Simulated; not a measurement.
Computed with DFT PBE, scalar-relativistic, plane waves, PAW. All cells share a 420 eV cutoff and Γ-centred k meshes spaced at most about 0.3 Å⁻¹ (about 0.25 or finer for metals, 2π included). No spin polarisation.

All energies are static (0 K, no zero-point motion).

Task: Order these relaxed structures of BiTe3O by energy, lowest first, with the energy over the lowest of them.
A. Space group P4/mmm (No. 123), tetragonal, a = 3.256 Å, c = 13.725 Å. Bi is surrounded by 2 Te at 3.16 Å and 4 Bi at 3.26 Å; Te on a site of symmetry 4mm is surrounded by 1 Bi at 3.16 Å, 4 Te at 3.26 Å and 1 O at 3.71 Å; Te on a site of symmetry 4/mmm has 4 O at 2.30 Å; around O lie 4 Te at 2.30 Å, 4 O at 3.26 Å and 2 Te at 3.71 Å.
B. Space group P6/mmm (No. 191), hexagonal, a = 6.564 Å, c = 4.239 Å. Around Bi lie 2 O at 2.12 Å and 6 Te at 3.28 Å; Te has 2 Bi at 3.28 Å, 4 Te at 3.28 Å, 4 O at 3.91 Å and 2 Te at 4.24 Å; around O lie 2 Bi at 2.12 Å and 12 Te at 3.91 Å.

Result: A (0 meV/atom), B (83 meV/atom). Counting Bi or Te atoms around O (for each partner element, those within 1.25 times its shortest distance or 1.15 times the sum of covalent radii, where it is the nearest in units of that sum or under 1.3): A has O 4; B has O 2. Both come from invented guesses.

No dispersion correction is applied, so the spacing and binding between layers, chains or molecules are poorly described (P4/mmm), and this can change margins and order among such cells. Spin–orbit coupling, which can matter for Bi and Te, is left out. In P4/mmm, P6/mmm an odd number of electrons in the primitive cell allows no gap without spin; a larger cell or a magnetic state could open one. Cells relaxed within their symmetry can be saddle points. Some structure types and database cells were kept out of the candidates from the start, so a known form may be missing.
